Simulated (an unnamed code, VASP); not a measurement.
# Ga31As32H2 (V_Ga-H2) in two plane-wave programs

Wanted: the spread between two codes on one cell, functional and k mesh. The cell is taken from a series of runs on this material, whose earlier steps may have relaxed, scaled, displaced or heated it; both programs get it as it stands.

Method: plane waves, with VASP 6.6.1 beside it; PBE, in the unnamed code.

## Step 1: Starting point

The cell holds 65 atoms: 31 Ga, 32 As and 2 H. Its edges and angles: a = 11.487 Å, b = 11.487 Å, c = 11.487 Å, α = 90.0°, β = 90.0°, γ = 90.0°. It derives from GaAs (GaAs (F-43m)). Nearest the centre at fractional (0.500, 0.500, 0.500): H64 at 1.24 Å, H65 at 1.24 Å, As53 at 2.31 Å, As56 at 2.32 Å, As35 at 2.75 Å, As46 at 2.76 Å, Ga22 at 3.99 Å, Ga24 at 3.99 Å.

Coordinates:

```cif
data_structure
_symmetry_space_group_name_H-M 'P 1'
_symmetry_Int_Tables_number 1
_cell_length_a 11.4870
_cell_length_b 11.4870
_cell_length_c 11.4870
_cell_angle_alpha 90.000
_cell_angle_beta 90.000
_cell_angle_gamma 90.000
_cell_volume 1515.72
loop_
_atom_site_label
_atom_site_type_symbol
_atom_site_fract_x
_atom_site_fract_y
_atom_site_fract_z
_atom_site_occupancy
Ga1 Ga 0.00032 0.00072 0.99985 1
Ga2 Ga 0.99983 0.25124 0.25041 1
Ga3 Ga 0.25163 0.99972 0.24983 1
Ga4 Ga 0.25162 0.25070 0.99888 1
Ga5 Ga 0.99719 0.00072 0.49986 1
Ga6 Ga 0.00065 0.25039 0.75018 1
Ga7 Ga 0.25161 0.00171 0.74988 1
Ga8 Ga 0.24746 0.24501 0.50288 1
Ga9 Ga 0.99720 0.50072 0.99989 1
Ga10 Ga 0.00065 0.75105 0.24954 1
Ga11 Ga 0.24748 0.50376 0.24417 1
Ga12 Ga 0.25161 0.75075 0.00086 1
Ga13 Ga 0.00031 0.50072 0.49986 1
Ga14 Ga 0.99982 0.75019 0.74932 1
Ga15 Ga 0.24745 0.49769 0.75559 1
Ga16 Ga 0.24748 0.75643 0.49683 1
Ga17 Ga 0.50114 0.00070 0.99986 1
Ga18 Ga 0.50533 0.24664 0.24581 1
Ga19 Ga 0.75080 0.00084 0.25036 1
Ga20 Ga 0.75079 0.25123 0.99999 1
Ga21 Ga 0.50187 0.00071 0.49987 1
Ga22 Ga 0.50649 0.25484 0.74573 1
Ga23 Ga 0.75078 0.00060 0.74936 1
Ga24 Ga 0.74770 0.25649 0.50482 1
Ga25 Ga 0.50186 0.50071 0.99987 1
Ga26 Ga 0.50651 0.74656 0.25400 1
Ga27 Ga 0.74771 0.50568 0.25566 1
Ga28 Ga 0.75078 0.75021 0.99974 1
Ga29 Ga 0.50532 0.75475 0.75392 1
Ga30 Ga 0.74771 0.49576 0.74409 1
Ga31 Ga 0.74769 0.74494 0.49491 1
As32 As 0.12433 0.12328 0.37443 1
As33 As 0.12434 0.37529 0.12247 1
As34 As 0.37649 0.12457 0.12372 1
As35 As 0.36287 0.36171 0.36087 1
As36 As 0.12654 0.12548 0.87510 1
As37 As 0.12644 0.37553 0.62504 1
As38 As 0.37875 0.12601 0.62622 1
As39 As 0.37875 0.37435 0.87457 1
As40 As 0.12644 0.62590 0.37469 1
As41 As 0.12654 0.87596 0.12462 1
As42 As 0.37876 0.62708 0.12516 1
As43 As 0.37876 0.87541 0.37350 1
As44 As 0.12432 0.62614 0.87730 1
As45 As 0.12433 0.87814 0.62529 1
As46 As 0.36287 0.63969 0.63885 1
As47 As 0.37649 0.87684 0.87599 1
As48 As 0.62834 0.12648 0.37670 1
As49 As 0.62833 0.37755 0.12565 1
As50 As 0.87627 0.12594 0.12508 1
As51 As 0.87600 0.37597 0.37512 1
As52 As 0.62684 0.12590 0.87469 1
As53 As 0.61790 0.38511 0.61546 1
As54 As 0.87524 0.12675 0.62504 1
As55 As 0.87526 0.37554 0.87384 1
As56 As 0.61788 0.61629 0.38430 1
As57 As 0.62684 0.87553 0.12504 1
As58 As 0.87524 0.62589 0.12591 1
As59 As 0.87525 0.87467 0.37469 1
As60 As 0.62833 0.62387 0.87409 1
As61 As 0.62833 0.87494 0.62303 1
As62 As 0.87599 0.62546 0.62460 1
As63 As 0.87627 0.87549 0.87464 1
H64 H 0.44106 0.43678 0.43602 1
H65 H 0.44103 0.56454 0.56374 1
```

## Step 2: unnamed code: single point, PBE

The unnamed code runs on its default PAW (the set named soft_2) files.

A single point takes one fixed geometry, so differences don't come from the geometry; what else differs is listed under the comparison.

Contents of input.yaml:

```yaml
crystal:
  checkpoint: "../qm1_M2.relax_smeared.run"
  host: checkpoint
basis:
  ecutwfc: 420
  xc_grid: 2
hamiltonian:
  xc: pbe
kpoints:
  mp_grid: { grid: [2, 2, 2], shift: [0.5, 0.5, 0.5] }
scf:
  occupations: { method: fermi_dirac, width: 0.01 }
  max_iter: 80
output:
  forces: true
  eigenvalues: true
  charged_corrections: { defect_position: [0.5, 0.5, 0.5] }
checkpoint:
  read: "../qm1_M2.relax_smeared.run"
  write: "../qm1_M2.point_neutral.run"
  compress: false
  write_wavefunctions: false
  write_every: 100000
magnetization:
  spin_polarized: true
  initial_magnetization: 1
  spin_locking: { lock_magnetization: hard }
```

Command:

```sh
> dft run input.yaml --threads 4 --pin off --max-ram 14131MiB --backend cpu --events-out ev --progress --plain --runs-dir out
```

Numbers of over 12 decimals in the logs are rounded to 6 here.

Log:

```text
checkpoint.read: neither the saved density nor the saved orbitals are used: the state is of another total charge, and does not settle where this run's electrons and spins go. The run starts from its atoms. Which states do: the manual's quickstart, A charge series.
crystal.checkpoint: the structure is that of <dir>, a `relax` run, at its step 6: its result, under pbe at a charge of -1 e; 65 atoms read, 0 with a starting moment; this deck's charge is 0 e; no density is read with it (checkpoint.read); crystal.structure_sha256 for this input is
Engine: dft, aarch64-unknown-linux-gnu
Pseudopotentials: kind: paw
Pseudopotential: Ga, paw, valence charge 13, recommended cutoff 420 eV (normal), Ga.paw
Pseudopotential: As, paw, valence charge 15, recommended cutoff 420 eV (normal), As.paw
Pseudopotential: H, paw, valence charge 1, recommended cutoff 420 eV (normal), H.paw
Functional definition: PBE
  parameter kappa = 0.804
  parameter beta = 0.066725
  exchange = pbe_x(kappa = kappa, mu = beta*pi^2/3)
  correlation = pbe_c(beta = beta)
Crystal: 65 atoms, lattice volume = 1515.719 Å³
Basis set: ecut = 420 eV, 29423 PW (Γ), exchange–correlation on 160×160×160 points (8 copies of the dense FFT grid, shifted against one another)
Bands: 532, of which v1, the nominal top of the filled ones, is band 443 counted from 1 (442 counted from 0)
Symmetry: 1 space group operations
Space group: P1 (ITA 1), of the structure as read, at distance tolerance 1.1e-4 Å
Magnetic group: BNS 1.1 (UNI 1), of the structure as read, at distance tolerance 1.1e-4 Å
k-points: 4 of 8 (time reversal used)
Non-local potential: Ga, projectors of the file, l = 0: 2, l = 1: 2, l = 2: 3, l = 3: 1
Non-local potential: As, projectors of the file, l = 0: 2, l = 1: 2, l = 2: 3, l = 3: 1
Non-local potential: H, projectors of the file, l = 0: 2, l = 1: 1
PAW form: soft (Blöchl's): semilocal exchange-correlation on the pseudo side does not see the compensation charge
PAW one-centre angular grid: Ga, 590 points (default); XC on 64 Gauss nodes
PAW one-centre angular grid: As, 590 points (default); XC on 64 Gauss nodes
PAW one-centre angular grid: H, 110 points (default); XC on 64 Gauss nodes
Initial density: superposition of atomic densities (chi_scale 0.1, normalization cell)
Starting moments: Σ|m| = 1 μB on 65 of 65 sites
Initial wavefunctions: pseudopotential atomic-orbital guess
Functional: x = pbe(κ = 0.804, μ = 0.219515), c = pbe(β = 0.066725)
iter 1 solved again at ethr=2.29e-3 eV; its pass at ethr=3.10e-3 eV (dr2=2.02e1 eV) is discarded
SCF iter   1: F=—  HF=-272726.034836 eV  |F-HF|=—  |Δ(HF+E_count)|=         —  Δρ=1.78e-2 (↑1.78e-2 ↓1.75e-2)  dr2=2.03e1  dr2_m=2.88e-2  M=1.000 μB ∫|m|=1.007 μB  β_m=0.30  ethr=2.29e-3  ⟨swp⟩=2.0  Hψ=18425  notcnv=0
preconditioner: auto → Resta (q_TF=auto, 2.494 Å⁻¹)  ε∞=3.7  [insulator: Δε(μ)=0.077 eV  Ē_g=13.783 eV  σ=0.010 eV  W_gap=0.96  n_scr=388 (ndim 8)  ℏωp=22.7 eV  f_vac=0.007  D(μ)=2.07/eV (n_scr^D=0)  ε∞_Penn≈3.7]
spin=Collinear: Resta preconditioning applied to the charge; magnetization (m = ρ↑ − ρ↓) channel mixes plain (no charge-response kernel on spin).
SCF iter   2: F=—  HF=-272723.424227 eV  |F-HF|=—  |Δ(HF+E_count)|=    2.61e0  Δρ=1.31e-2 (↑1.31e-2 ↓1.31e-2)  dr2=9.92e0  dr2_m=1.71e-2  M=1.000 μB ∫|m|=1.010 μB  β_m=0.60  ethr=2.29e-3  ⟨swp⟩=2.0  Hψ=4970  notcnv=0
SCF iter   3: F=—  HF=-272721.959422 eV  |F-HF|=—  |Δ(HF+E_count)|=    1.46e0  Δρ=3.22e-3 (↑3.22e-3 ↓3.14e-3)  dr2=7.28e-1  dr2_m=2.38e-4  M=1.000 μB ∫|m|=1.038 μB  β_m=0.57  ethr=1.12e-3  ⟨swp⟩=4.0  Hψ=5700  notcnv=0
SCF iter   4: F=—  HF=-272721.811030 eV  |F-HF|=—  |Δ(HF+E_count)|=   1.48e-1  Δρ=1.12e-3 (↑1.12e-3 ↓1.10e-3)  dr2=1.10e-1  dr2_m=3.57e-5  M=1.000 μB ∫|m|=1.051 μB  β_m=0.74  ethr=8.23e-5  ⟨swp⟩=2.2  Hψ=7282  notcnv=0  defer=672
SCF iter   5: F=—  HF=-272721.862768 eV  |F-HF|=—  |Δ(HF+E_count)|=   5.17e-2  Δρ=3.13e-4 (↑3.05e-4 ↓3.13e-4)  dr2=8.12e-3  dr2_m=4.27e-6  M=1.000 μB ∫|m|=1.056 μB  β_m=0.74  ethr=1.24e-5  ⟨swp⟩=2.0  Hψ=4648  notcnv=0  defer=672
SCF iter   6: F=—  HF=-272721.871455 eV  |F-HF|=—  |Δ(HF+E_count)|=   8.69e-3  Δρ=1.53e-4 (↑1.51e-4 ↓1.53e-4)  dr2=2.08e-3  dr2_m=1.40e-6  M=1.000 μB ∫|m|=1.057 μB  β_m=0.78  ethr=9.18e-7  ⟨swp⟩=2.0  Hψ=7088  notcnv=0  defer=672
SCF iter   7: F=—  HF=-272721.874155 eV  |F-HF|=—  |Δ(HF+E_count)|=   2.70e-3  Δρ=5.98e-5 (↑5.17e-5 ↓5.98e-5)  dr2=4.99e-4  dr2_m=1.75e-6  M=1.000 μB ∫|m|=1.056 μB  β_m=0.74  ethr=2.35e-7  ⟨swp⟩=2.0  Hψ=7048  notcnv=0  defer=672
SCF iter   8: F=—  HF=-272721.874408 eV  |F-HF|=—  |Δ(HF+E_count)|=   2.54e-4  Δρ=2.55e-5 (↑2.55e-5 ↓2.48e-5)  dr2=4.42e-5  dr2_m=5.38e-8  M=1.000 μB ∫|m|=1.056 μB  β_m=0.74  ethr=5.63e-8  ⟨swp⟩=2.0  Hψ=5926  notcnv=0  defer=672
[...]
k-point 3 ↓: bands = [... 439 lower, 6.7640, 7.0100, 7.1806, 7.4630, 8.4442, 8.8216, 9.1604, 9.1902, ... 85 higher]
```

It took 9 min on 4 threads of Arm Neoverse V2, shared host; peak memory 9 GiB.

Reading the cycles: dr2 is the Hartree energy of the density residual (eV), the measure of convergence; HF is the Harris–Foulkes estimate of the energy, which meets the free energy F at convergence.

## Step 3: VASP: single point, PBE

The same cell, functional, mesh and smearing now go to VASP, with its own data sets.

Lines of VASP's logs that name or quote its potential files are left out.

Contents of INCAR:

```
SYSTEM = Ga31As32H2
PREC = Accurate
ENCUT = 400
EDIFF = 1E-06
NELM = 200
ISMEAR = -1
SIGMA = 0.01
LREAL = Auto
ALGO = Normal
GGA = PE
NBANDS = 328
ISPIN = 2
MAGMOM = 0 0 0 0 0 0 0 0 0 0 0 0 0 0 0 0 0 0 0 0 0 0.01 0 0 0 0.01 0 0 0 0 0 0.01 0.01 0.01 0 0.01 0.01 0.01 0.01 0.01 0.01 0.01 0.01 0.01 0.01 0 0.01 0 0 0.01 0.01 0.03 0.08 0.02 0.02 0.08 0.03 0.02 0.02 0 0 0.01 0.01 0 0
LORBIT = 11
LWAVE = .FALSE.
LCHARG = .FALSE.
ISIF = 2
ISYM = 0
NUPDOWN = 1
LASPH = .TRUE.
GGA_COMPAT = .FALSE.
KPAR = 4
```

Contents of POSCAR:

```
Ga31As32H2
1.0
   11.4869895839      0.0000000000      0.0000000000
    0.0000000000      0.0000000000    -11.4869895839
    0.0000000000     11.4869895839      0.0000000000
Ga As H
31 32 2
Direct
    0.0003192008      0.0007223564      0.9998523316
    0.9998320825      0.2512406280      0.2504067898
    0.2516250187      0.9997155474      0.2498314959
    0.2516154343      0.2506995175      0.9988755444
    0.9971878392      0.0007173642      0.4998586402
    0.0006491861      0.2503924942      0.7501830199
    0.2516056829      0.0017114604      0.7498830476
    0.2474610481      0.2450081213      0.5028798543
    0.9971962586      0.5007174905      0.9998887181
    0.0006538272      0.7510499163      0.2495396005
    0.2474788596      0.5037623347      0.2441707753
    0.2516087206      0.7507494927      0.0008560382
    0.0003140225      0.5007206504      0.4998614164
    0.9998170897      0.7501882772      0.7493222297
    0.2474508947      0.4976901908      0.7555877966
    0.2474799433      0.7564314631      0.4968333100
    0.5011448633      0.0007028368      0.9998568353
    0.5053327004      0.2466395349      0.2458084916
    0.7507990097      0.0008360883      0.2503603397
    0.7507897998      0.2512342917      0.9999919608
    0.5018659841      0.0007050041      0.4998717766
    0.5064864092      0.2548352244      0.7457337281
    0.7507815132      0.0006024070      0.7493617928
    0.7477034841      0.2564884551      0.5048152832
    0.5018647462      0.5007070901      0.9998733177
    0.5065111883      0.7465609760      0.2539968973
    0.7477104753      0.5056777110      0.2556564021
    0.7507819958      0.7502068027      0.9997399444
    0.5053189590      0.7547529559      0.7539163516
    0.7477084957      0.4957592191      0.7440869495
    0.7476911066      0.7449371892      0.4949091330
    0.1243261033      0.1232824740      0.3744347858
    0.1243413230      0.3752887315      0.1224701915
    0.3764891018      0.1245736611      0.1237247100
    0.3628719318      0.3617084258      0.3608705970
    0.1265440463      0.1254782796      0.8751035458
    0.1264355782      0.3755349031      0.6250427059
    0.3787499543      0.1260146722      0.6262242633
    0.3787512584      0.3743523996      0.8745660322
    0.1264380732      0.6259018652      0.3746884734
    0.1265414785      0.8759612147      0.1246216263
    0.3787601360      0.6270813575      0.1251639995
    0.3787625178      0.8754098164      0.3734993971
    0.1243195063      0.6261414734      0.8772950583
    0.1243250491      0.8781354507      0.6252878907
    0.3628706526      0.6396888524      0.6388540946
    0.3764873027      0.8768433868      0.8759893915
    0.6283375124      0.1264751106      0.3767004289
    0.6283301905      0.3775483601      0.1256508904
    0.8762724791      0.1259412248      0.1250809818
    0.8759981000      0.3759675938      0.3751197182
    0.6268400937      0.1259005738      0.8746907915
    0.6179026497      0.3851145069      0.6154603837
    0.8752449678      0.1267483098      0.6250403663
    0.8752601060      0.3755417546      0.8738380575
    0.6178844506      0.6162856202      0.3842951362
    0.6268417336      0.8755292562      0.1250437224
    0.8752439881      0.6258931266      0.1259068130
    0.8752474783      0.8746735580      0.3746893818
    0.6283317533      0.6238682648      0.8740884091
    0.6283259188      0.8749355893      0.6230324652
    0.8759933520      0.6254641115      0.6246046067
    0.8762670685      0.8754926080      0.8746412169
    0.4410647422      0.4367843814      0.4360228626
    0.4410257312      0.5645421460      0.5637412026
```

Contents of KPOINTS:

```
Points of the shifted mesh
8
Reciprocal
 0.2500000000  0.2500000000  0.2500000000 1
 0.2500000000  0.2500000000  0.7500000000 1
 0.2500000000  0.7500000000  0.2500000000 1
 0.2500000000  0.7500000000  0.7500000000 1
 0.7500000000  0.2500000000  0.2500000000 1
 0.7500000000  0.2500000000  0.7500000000 1
 0.7500000000  0.7500000000  0.2500000000 1
 0.7500000000  0.7500000000  0.7500000000 1
```

The projector-augmented-wave data sets are Ga_d, As and H (PBE family, release 64).

Command:

```sh
> mpirun -np 8 vasp_std
```

Log:

```text
[banner, memory and clock lines left out]
running    8 mpi-ranks, on    1 nodes
[...]
|                                                                             |
|           W    W    AA    RRRRR   N    N  II  N    N   GGGG   !!!           |
|           W    W   A  A   R    R  NN   N  II  NN   N  G    G  !!!           |
|           W    W  A    A  R    R  N N  N  II  N N  N  G       !!!           |
|           W WW W  AAAAAA  RRRRR   N  N N  II  N  N N  G  GGG   !            |
|           WW  WW  A    A  R   R   N   NN  II  N   NN  G    G                |
|           W    W  A    A  R    R  N    N  II  N    N   GGGG   !!!           |
|                                                                             |
|     For optimal performance we recommend to set                             |
|       NCORE = 2 up to number-of-cores-per-socket                            |
|     NCORE specifies how many cores store one orbital (NPAR=cpu/NCORE).      |
|     This setting can greatly improve the performance of VASP for DFT.       |
[...]
|     multi-core architectures or massively parallel machines. Do your        |
|     Unfortunately you need to use the default for GW and RPA                |
|     calculations (for HF NCORE is supported but not extensively tested      |
|     yet).                                                                   |
|                                                                             |

 LDA part: xc-table for (Slater+PW92), standard interpolation
 POSCAR, INCAR and KPOINTS ok, starting setup
[...]
entering main loop
       N       E                     dE             d eps       ncg     rms          rms(c)
DAV:   1     0.644048491432E+04    0.64405E+04   -0.19399E+05 10600   0.204E+03
DAV:   2     0.111106386541E+04   -0.53294E+04   -0.52161E+04 11392   0.587E+02
DAV:   3    -0.111407269363E+03   -0.12225E+04   -0.11336E+04 12440   0.203E+02
DAV:   4    -0.262995333177E+03   -0.15159E+03   -0.14855E+03 13008   0.652E+01
[...]
DAV:  17    -0.266296961600E+03   -0.48639E-05   -0.41209E-05 10464   0.286E-02    0.349E-03
DAV:  18    -0.266296962935E+03   -0.13356E-05   -0.12794E-05  8856   0.193E-02    0.173E-03
DAV:  19    -0.266296963532E+03   -0.59631E-06   -0.61353E-06  9720   0.981E-03
   1 F= -.26629696E+03 E0= -.26629681E+03  d E =-.307196E-03  mag=     1.0000
```

Parts of OUTCAR (step 3):

```text
  FREE ENERGIE OF THE ION-ELECTRON SYSTEM (eV)
  ---------------------------------------------------
  free  energy   TOTEN  =      -266.2969635317 eV

  energy  without entropy=     -266.2966563358  energy(sigma->0) =     -266.29680993

 magnetization (x)
# of ion       s       p       d       tot
------------------------------------------
    1       -0.001   0.001   0.001   0.002
    2       -0.001   0.001   0.001   0.001
    3       -0.000   0.002   0.001   0.002
    4       -0.000   0.002   0.001   0.002
    5       -0.001   0.003   0.001   0.004
    6       -0.001   0.001   0.001   0.001
    7       -0.000   0.002   0.001   0.002
    8       -0.000   0.002   0.001   0.002
    9       -0.001   0.003   0.001   0.004
   10       -0.001   0.001   0.001   0.001
   11       -0.000   0.002   0.001   0.002
   12       -0.000   0.002   0.001   0.002
   13       -0.000   0.001   0.001   0.001
[...]
--------------------------------------------------
tot          0.004   0.535   0.042   0.581

[... 1 further part left out ...]
```

The run ends at a pressure of 0.11 GPa, with forces up to 0.31 eV/Å.

## Step 4: Comparison

Known differences besides the potentials themselves: VASP starts from the moments at which the unnamed code ended; the data sets hold 885 valence electrons in the unnamed code (on its default PAW (the set named soft_2) files) and 565 in VASP; the cutoff is 420 eV in the unnamed code and 400 eV in VASP (PREC = Accurate, projectors in real space); site moments are counted in spheres of each program's own size. Total energies have different zeros and are not compared.

Both answers:

```
                             quantity  unnamed  VASP  difference
total moment, fixed by the input (μB)    1.00  1.00        0.00
                  moment on As56 (μB)    0.08  0.09       -0.01
                  moment on As53 (μB)    0.08  0.09        0.00
```

Forces on 7 of the 65 atoms, those with the largest forces and the largest differences (eV/Å; atoms numbered as in POSCAR):

| atom | unnamed code x, y, z | VASP x, y, z |
| --- | --- | --- |
| Ga22 | 0.077, -0.001, -0.001 | 0.076, 0.000, -0.003 |
| As35 | -0.022, -0.002, 0.001 | -0.070, -0.041, 0.041 |
| As46 | -0.023, 0.002, -0.002 | -0.070, 0.042, -0.042 |
| As53 | -0.068, -0.100, -0.100 | -0.081, -0.111, -0.113 |
| As56 | -0.067, 0.100, 0.100 | -0.081, 0.102, 0.107 |
| H64 | 0.129, 0.119, -0.119 | 0.186, 0.172, -0.173 |
| H65 | 0.129, -0.119, 0.119 | 0.187, -0.172, 0.171 |

The forces differ by 13 meV/Å r.m.s., which is 28.1 % of the r.m.s. force of 0.045 eV/Å (both taken over all components).

## Step 5: Results

| Property | Result |
| --- | --- |
| r.m.s. force difference (single point, PBE) | 13 meV/Å |

**Reading.** The r.m.s. force difference is 13 meV/Å (single point, PBE), at about the 12 meV/Å picked in this series as the mark of a large difference. The data sets hold unlike numbers of valence electrons (885 in the unnamed code and 565 in VASP), so part of the differences may come from the potentials. What causes the difference of the single point, PBE pair stays open here. Such differences can come from data sets, numerical settings and the points named under the comparisons, not from the functional's error against experiment.

[Lines on the potential files, build, host, timing and source positions are cut from VASP's logs without a mark.]

[Logs are printed without paths, hosts, clocks, repeated set-up lines and the standing remarks that a program may print on its own settings, such as how far it seeks lower states.]

[Hosts, paths, dates, database ids (printed as entryN), source tags and the programs' standing remarks are cut or masked in the printed files.]

[VASP runs that did not converge can be left out without a line of their own.]
